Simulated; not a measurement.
The calculation used DFT PBE, scalar-relativistic, plane waves, PAW. Settings: cutoff 420 eV, Γ-centred meshes spaced at most about 0.3 Å⁻¹, and about 0.25 Å⁻¹ or finer for metals (2π included), Gaussian smearing. No spin polarisation in the final relaxations.

These are static total energies at zero pressure. All come from trial cells, and lower structures may exist.

Question: These unrelaxed guesses for Ge2SbO are each relaxed within their symmetry. Order them by the energy at which they end, lowest first.
A.

```
Ge Sb O
1.0
     3.63484    0.00000    0.00000
    -1.81742    3.14786    0.00000
     0.00000    0.00000   13.93315
Ge Sb O
4 2 2
Direct
  0.33333 0.66667 0.08810
  0.66667 0.33333 0.58810
  0.33333 0.66667 0.41190
  0.66667 0.33333 0.91190
  0.33333 0.66667 0.25000
  0.66667 0.33333 0.75000
  0.00000 0.00000 0.00000
  0.00000 0.00000 0.50000
```

B.

```
Ge Sb O
1.0
     3.38797    0.00000    0.00000
    -1.69398    2.93407    0.00000
     0.00000    0.00000    6.32979
Ge Sb O
2 1 1
Direct
  0.33333 0.66667 0.24500
  0.66667 0.33333 0.75500
  0.00000 0.00000 0.00000
  0.00000 0.00000 0.50000
```

C.

```
Ge Sb O
1.0
     3.59372    0.00000    0.00000
    -1.79686    3.11225    0.00000
     0.00000    0.00000    7.33658
Ge Sb O
2 1 1
Direct
  0.00000 0.00000 0.25235
  0.00000 0.00000 0.74765
  0.00000 0.00000 0.00000
  0.00000 0.00000 0.50000
```

D.

```
Ge Sb O
1.0
     3.31808    0.00000    0.00000
     0.00000    3.31808    0.00000
     0.00000    0.00000    6.61984
Ge Sb O
2 1 1
Direct
  0.50000 0.50000 0.23016
  0.50000 0.50000 0.76984
  0.00000 0.00000 0.50000
  0.00000 0.00000 0.00000
```

Answer: C (ends in P6/mmm, 0 meV/atom), B (ends in P-3m1, 122 meV/atom), A (ends in P6_3/mmc, 193 meV/atom), D (ends in P4/mmm, 289 meV/atom).

No dispersion correction is applied, so the spacing and binding between layers, chains or molecules are poorly described (P-3m1, P4/mmm), and this can change margins and order among such cells. These runs have no spin–orbit coupling, which can matter for Sb. In P6/mmm, P-3m1, P4/mmm an odd number of electrons in the primitive cell allows no gap without spin; a larger cell or a magnetic state could open one. Cells relaxed within their symmetry can be saddle points. Some structure types and database cells were kept out of the candidates from the start, so a known form may be missing.

Cost: 4 of the runs behind this (PBE cell relaxation; inputs of 4 to 8 atoms) needed 2.7 to 4.8 min of wall time each, on one thread of Intel Xeon Platinum 8259CL (Skylake/Cascade Lake). Launch command: `dft run input.yaml --threads 1 --pin off --max-ram 2560MiB --backend cpu --events-out ev --progress --plain --runs-dir out`. The hosts were shared, so the times are rough. The program was a development build.
